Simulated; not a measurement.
A crystal relaxed with r2SCAN has space group P-43m (No. 215) and a = 6.226 Å.

```json
{"atom": "Zn", "site": "3d", "x": "0.5000", "y": "0.0000", "z": "0.0000"}
{"atom": "Te", "site": "4e", "x": "0.7596", "y": "0.2404", "z": "0.2404"}
{"atom": "Xx", "site": "1b", "x": "0.5000", "y": "0.5000", "z": "0.5000"}
```

r2SCAN gives a direct gap of 1.54 eV at Γ. The PBE gap is direct at Γ: 1.00 eV. Meshes: r2SCAN 4×4×4, PBE 4×4×4. r2SCAN's ε∞ is 7.8 in all directions.

Q: Which element is Xx?
A. Cd
B. Mg
C. Hg

A: A. Xx is Cd: Zn₃CdTe₄ as one 8-atom ordering (P-43m) on the zincblende lattice. Around Zn lie 4 Te at 2.66 Å; around Te lie 3 Zn at 2.66 Å and 1 Cd at 2.80 Å; around Cd lie 4 Te at 2.80 Å.

All values are calculated for a non-magnetic cell, which may be hypothetical.

No spin-orbit coupling is included; it can move band edges with weight on the heavy atoms by tenths of an eV.

For a response run the program warns that the ground state's bands aren't all converged, so ε∞ carries an extra error.

Cost: 5 timed runs behind this (inputs of 8 atoms) took 14 to 77 s of wall time each (median 27 s), on 2 threads of AMD EPYC 7R13 (Zen 3), plus one NVIDIA H100 GPU for one of the runs. The hosts were shared with other jobs. The program was a development build.
